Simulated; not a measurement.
input.yaml

```yaml
crystal:
  lattice:
    - [3.6702692074, 0.0, 0.0]
    - [-1.8351346037, 3.1785463724, 0.0]
    - [0.0, 0.0, 6.0467472753]
  atoms:
    - { symbol: Ca, position: [0.3333333333, 0.6666666667, 0.25] }
    - { symbol: Ca, position: [0.6666666667, 0.3333333333, 0.75] }
hamiltonian:
  xc: lda
  pseudopotentials:
    kind: paw
    paw:
      Ca: "pseudopotentials/Ca.paw"
basis:
  ecutwfc: 420
  fft_grid_basis: typed
kpoints:
  mp_grid: { grid: [11, 11, 6], shift: [0, 0, 0] }
magnetization:
  spin_polarized: false
scf:
  occupations: { method: fermi_dirac, width: 0.1 }
  lower_state_search: "off"
output:
  stress: true
```

and its output:

```
Warning: the record states the generating functional pbe (its physics header spells it `PBE`), which answers neither for hamiltonian.xc's functional nor for the lda family's — results may be inconsistent (PPs are generated against a specific XC)
Engine: dft, aarch64-unknown-linux-gnu
Pseudopotentials: kind: paw
Pseudopotential: Ca, paw, valence charge 10, recommended cutoff 420 eV (normal) 
Functional definition: SPW92
  exchange = slater_x
  correlation = pw_c
Crystal: 2 atoms, lattice volume = 70.542 Å³
Basis set: ecut = 420 eV, 1365 PW (Γ)
Bands: 14, of which v1, the nominal top of the filled ones, is band 10 counted from 1 (9 counted from 0)
Symmetry: 24 space group operations
Space group: P63/mmc (ITA 194), of the structure as read, at distance tolerance 4.1e-5 Å
k-points: 64 of 726
Non-local potential: Ca, projectors of the file, l = 0: 3, l = 1: 2, l = 2: 2
PAW form: soft (Blöchl's): semilocal exchange-correlation on the pseudo side does not see the compensation charge
PAW frozen core: Ca, regenerated for the run's functional, and the local potential with it (the file was generated under x = pbe(κ = 0.804, μ = 0.2195149727645171), c = pbe(β = 0.06672455060314922))
PAW one-centre angular grid: Ca, 110 points (default); XC on 64 Gauss nodes
Initial density: superposition of atomic densities (neutral atoms: chi_scale 0, normalization atom), corrected by the library's trained network
Initial wavefunctions: pseudopotential atomic-orbital guess
Functional: x = slater, c = lda
SCF iter   1: F=—  HF=-3545.209307 eV  |F-HF|=—  |Δ(HF+E_count)|=         —  Δρ=4.11e-3  dr2=6.50e-3  ethr=1.77e-3  ⟨swp⟩=6.6  Hψ=5649  notcnv=0
SCF iter   2: F=—  HF=-3545.209141 eV  |F-HF|=—  |Δ(HF+E_count)|=   1.66e-4  Δρ=2.26e-3  dr2=1.95e-3  ethr=3.25e-5  ⟨swp⟩=1.8  Hψ=1633  notcnv=0
SCF iter   3: F=—  HF=-3545.209214 eV  |F-HF|=—  |Δ(HF+E_count)|=   7.31e-5  Δρ=3.41e-4  dr2=1.06e-4  ethr=9.75e-6  ⟨swp⟩=2.4  Hψ=1312  notcnv=0
SCF iter   4: F=—  HF=-3545.209224 eV  |F-HF|=—  |Δ(HF+E_count)|=   1.04e-5  Δρ=8.30e-5  dr2=6.14e-6  ethr=5.31e-7  ⟨swp⟩=1.0  Hψ=897  notcnv=0
SCF iter   5: F=—  HF=-3545.209224 eV  |F-HF|=—  |Δ(HF+E_count)|=   6.99e-7  Δρ=9.57e-6  dr2=8.15e-8  ethr=3.07e-8  ⟨swp⟩=1.7  Hψ=973  notcnv=0
SCF iter   6: F=-3545.209224 eV  HF=-3545.209224 eV  |F-HF|=1.38e-9  |Δ(HF+E_count)|=   1.14e-8  Δρ=2.63e-6  dr2=5.44e-9  ethr=4.08e-10  ⟨swp⟩=2.6  Hψ=3069  notcnv=0
SCF 1 converged in 6 iterations: F = -3545.209224 eV  dr2 = 5.44e-9
SCF converged after 6 iterations
Free energy (F): -3545.209224 eV
Harris-Foulkes:  -3545.209224 eV  (|F-HF|=1.38e-9)
Internal energy: -3545.125746 eV  (E = F + TS)
E sigma→0 (E₀):  -3545.167485 eV
Entropy (-TS):   -0.083478 eV (-41.739 meV/atom)
Fermi energy:    6.092415 eV
--- Per-component energies (eV) ---
  E_band       = -318.358430
  E_kinetic    = 553.890874
  E_local      = -1592.690019  (includes V_loc(G=0)·N_el)
  E_nonlocal   = 134.856652
  E_hartree    = 527.786857
  E_xc         = -268.874787
  E_vxc        = -337.956675  (∫ρ·V_xc dr)
  E_paw        = -1632.527945  (= ΣΔE_a)
  E_vpaw       = -132.034015  (= ΣTr[D̂ρ^β])
  E_aug_tail   = -0.000010  (compensation charges beyond the density's cutoff)
  E_ewald      = -1268.133699
  E_core_change = 0.566332  (= ΣΔE_core)
  E_smearing   = -0.083478  (= −TS)
  E_closure    = -0.000000  (closes the sum)
  Σ components = -3545.209224   (vs F -3545.209224, Δ=0.00e0)
--- Stress (GPa, compression-positive) ---
        1.796673      -0.000000       0.000000
       -0.000000       1.796673       0.000000
        0.000000       0.000000       1.827670
  P = ⅓ Tr σ = 1.8070 GPa (18.070 kbar)
```

Cost: the run behind this (2 atoms in its input) took 1.6 s on 2 threads of Arm Neoverse V1. The host was shared, and the program was a development build.
